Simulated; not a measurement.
## ScC in the rocksalt structure

Method: PBE, scalar-relativistic; no spin polarisation; PAW, 420 eV, Γ-centred 12×12×12 mesh, 0.05 eV Gaussian smearing; PAW files: the program's generated set soft_2.

```yaml
crystal:
  lattice:
    - [0.00000, 2.34040, 2.34040]
    - [2.34040, 0.00000, 2.34040]
    - [2.34040, 2.34040, 0.00000]
  atoms:
    - { symbol: Sc, position: [0.50000, 0.50000, 0.50000] }
    - { symbol: C, position: [0.00000, 0.00000, 0.00000] }
```

This is a trial structure made by placing the elements on a prototype's sites, so it needn't be the stable form.

The cell above was scaled in volume, its shape and atoms being fixed by the lattice's symmetry. Energies are counted from the cell above.

The cell is relaxed to zero pressure at this level.

```
V (Å³/atom)  ΔE (meV/atom)  P from the stress (GPa)
     12.114          20.54                     9.71
     12.307          10.61                     6.80
     12.563           2.59                     3.24
     12.819           0.00                     0.01
     13.076           2.32                    -2.91
     13.332           9.11                    -5.56
     13.717          26.75                    -9.06
     14.101          52.20                   -12.08
```

Question: Do the energies and the pressures agree? Compare −ΔE/ΔV between neighbouring points (1 meV/Å³ = 0.1602 GPa) with the mean of their pressures.

Answer: 
```csv
interval (Å³/atom),−ΔE/ΔV (GPa),mean P (GPa)
12.11 to 12.31,8.3,8.3
12.31 to 12.56,5.0,5.0
12.56 to 12.82,1.6,1.6
12.82 to 13.08,-1.5,-1.4
13.08 to 13.33,-4.2,-4.2
13.33 to 13.72,-7.3,-7.3
13.72 to 14.10,-10.6,-10.6
```
They differ by 0.04 GPa at most.

Question: What do the two routes give for V0, B0 and B0′?

Answer: A third-order Birch–Murnaghan fit of the energies: V0 = 12.82 Å³/atom, B0 = 153 GPa, B0′ = 4.0. A polynomial of P in ln V, with B = −dP/d ln V at P = 0: V0 = 12.82 Å³/atom, B0 = 153 GPa, B0′ = 4.0.

B0·V0 = 153.5 GPa × 12.82 Å³ = 12.28 eV/atom sets the scale: near the minimum ΔE ≈ ½ B0 V0 x², with x = V/V0 − 1, and a pressure of 1.5 GPa squeezes the volume by about 1 %. At the ends of the curve: x = −5.5 % predicts 18.7 meV/atom and the run gives 20.5; x = +10.0 % predicts 61.1 meV/atom and the run gives 52.2. The curve is steeper than the parabola on the compressed side and flatter on the expanded side: the bulk modulus rises with pressure.

The cell is a metal with an odd number of electrons, and spin polarisation wasn't tried.

Timing: 8 of the runs behind this (PBE single point; inputs of 2 atoms) took 0.63 to 7.5 s of wall time each (median 0.79 s), on 2 threads of Intel Xeon Platinum 8488C (Sapphire Rapids). Launch command: `dft run input.yaml --threads 2 --pin off --max-ram 2662MiB --backend cpu --events-out ev --progress --plain --runs-dir out`. The hosts were shared with other jobs. The program was a development build.
